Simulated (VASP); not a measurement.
# Si: surface energy

Si, slab, 10 atoms in the cell. RPBE; PAW potentials Si (PBE set).

Crystal: Si, Fd-3m; Vacuum (Å): 12; k-point spacing in the plane (1/Å): 0.35; Face: (1 1 1); Atomic planes: 10; Free planes on each face: all; Starting cell: bulk cell relaxed first with the same functional.

## Input

INCAR.step1:
```
PREC     = Accurate       # precision mode
ENCUT    = 370            # plane-wave cutoff, eV
EDIFF    = 1E-6           # SCF threshold, eV
ISMEAR   = 0              # smearing method
SIGMA    = 0.05           # smearing width, eV
LREAL    = False          # projectors in reciprocal space
LASPH    = True           # aspherical terms in the spheres
ALGO     = Normal         # electronic algorithm
NELM     = 120            # most SCF steps
LWAVE    = False          # write WAVECAR
LCHARG   = False          # write CHGCAR
GGA      = RP             # functional
KPAR     = 4             
```

INCAR.step3, as INCAR.step1 but for:
```
+ LVHAR = True
+ LVACPOTAV = True
+ LDIPOL = True
+ IDIPOL = 3
+ DIPOL = 0.5 0.5 0.5
+ AMIN = 0.01
+ IBRION = 2
+ NSW = 80
+ EDIFFG = -0.005
+ ISIF = 2
```

KPOINTS.step1:
```
Automatic mesh
0
Gamma
  6 6 17
  0 0 0
```

KPOINTS.step2:
```
Automatic mesh
0
Gamma
  6 6 1
  0 0 0
```

POSCAR.step1:
```
Si
1.0
    3.8867402987      0.0000000000      0.0000000000
   -1.9433701494      3.3660158367      0.0000000000
    1.9433701494      1.1220052789      3.1735101648
Si
2
Direct
    0.0000000000      0.0000000000      0.0000000000
    0.5000000000      0.7500000000      0.7500000000
```

POSCAR.step2:
```
Si
1.0
    3.8867402987      0.0000000000      0.0000000000
   -1.9433701494      3.3660158367      0.0000000000
    0.0000000000      0.0000000000     25.4874182015
Si
10
Direct
    0.4166666667      0.2083333333      0.2665384735
    0.7500000000      0.8750000000      0.2354102700
    0.0833333334      0.5416666667      0.3910512876
    0.4166666667      0.2083333333      0.3599230841
    0.7500000000      0.8750000000      0.5155641018
    0.0833333334      0.5416666667      0.4844358982
    0.4166666667      0.2083333333      0.6400769159
    0.7500000001      0.8750000000      0.6089487124
    0.0833333334      0.5416666667      0.7645897300
    0.4166666667      0.2083333333      0.7334615265
```

Commands (each step's output is kept before the next begins):
```
cat potpaw_PBE.64/Si/POTCAR > POTCAR
cp INCAR.step1 INCAR
cp KPOINTS.step1 KPOINTS
cp POSCAR.step1 POSCAR
mpirun -np 4 vasp_std > vasp.out
rm WAVECAR CHG
cp KPOINTS.step2 KPOINTS
cp POSCAR.step2 POSCAR
mpirun -np 4 vasp_std > vasp.out
rm WAVECAR CHG
cp INCAR.step3 INCAR
mpirun -np 4 vasp_std > vasp.out
```

## Result

- Surface energy (J/m²): 1.49
- Surface energy, atoms not relaxed (J/m²): 1.56
- Work function, upper and lower face (eV): 4.56, 4.56

Work function: 4.56 eV on both faces.

Spacings from the top against the bulk: -20.0 %, +0.8 %, -2.2 %.

VASP 6.6.1 took 278 s on 4 cores (Intel Xeon Platinum 8259CL @ 2.50GHz (Skylake/Cascade Lake)), a shared host.
